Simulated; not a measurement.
# Defects and dopants in GdSi2Ag2

Calculated with a plane-wave PAW code (scalar-relativistic, PAW set soft_2), not measured. The host crystal, relaxed (Kohn–Sham gap 0.00 eV):

```yaml
crystal:
  lattice:
    - [-2.06279, 2.06279, 5.29904]
    - [2.06279, -2.06279, 5.29904]
    - [2.06279, 2.06279, -5.29904]
  atoms:
    - { symbol: Gd, position: [0.00000, 0.00000, 0.00000] }
    - { symbol: Ag, position: [0.75000, 0.25000, 0.50000] }
    - { symbol: Ag, position: [0.25000, 0.75000, 0.50000] }
    - { symbol: Si, position: [0.39198, 0.39198, 0.00000] }
    - { symbol: Si, position: [0.60802, 0.60802, 0.00000] }
```

Atoms are relaxed in small periodic supercells at the host's cell. Formation energies are those of the neutral defect, with atoms from and to the elements' standard states and no corrections; they are left out where an element with a U changes, an open 4f shell is known to end too high at times, atoms moved far or the cell holds a carrier in a band. Distances are those to the atoms of the nearest element, out to 1.25 times the shortest (mean and range); atoms of other elements can lie among them. They are left out where the atom moved off its site or the cell is too small to hold the shell. Moments under 0.05 μB aren't shown.

| defect | method | host atoms | formation energy (eV) | moment on the added atom (μB) | nearest element, host → defect (Å) | notes |
| --- | --- | --- | --- | --- | --- | --- |
| Na on a Gd site | PBEsol | 20 | 2.56 | – | – | b |
| Ti on a Gd site | PBEsol | 20 | ? | ? | – | a |
| Ag vacancy | PBEsol | 20 | 1.14 | – | 4 Si: 2.55 → 2.42 | b |
| Gd vacancy | PBEsol | 20 | 4.24 | – | – | a |

Notes: a, atoms kept the symmetry of the start, so a distorted state could lie lower; b, one start alone.

Question: What does the calculation give for the withheld row?

Answer: formation energy (eV): 2.86; moment on the added atom (μB): 0.61.

Among the PBEsol rows the formation energy rises in the order Ag vacancy (1.14), Na on a Gd site (2.56), Ti on a Gd site (2.86), Gd vacancy (4.24).

Caveats: Gd without a U keeps its half-filled shell, but its 4f levels lie too near the Fermi level; open f or d shells may hold a state above the lowest; small cells.

Wall-clock times, where recorded: PBEsol single point (4 runs, 20 atoms), 4.1 to 8.2 s each; PBEsol cell relaxation (8 runs, 5 atoms), 8.5 to 37 s each; PBEsol relaxation (4 runs, 19 to 20 atoms), 15 s to 3.2 min each. They ran on 8 threads of various Arm Neoverse and Intel Xeon processors. Launch command: `dft run input.yaml --threads 8 --pin off --max-ram 14336MiB --backend cpu --events-out ev --progress --plain --runs-dir out`. Each time covers all that its run computed. The machines were shared with other jobs. The program was a development build.
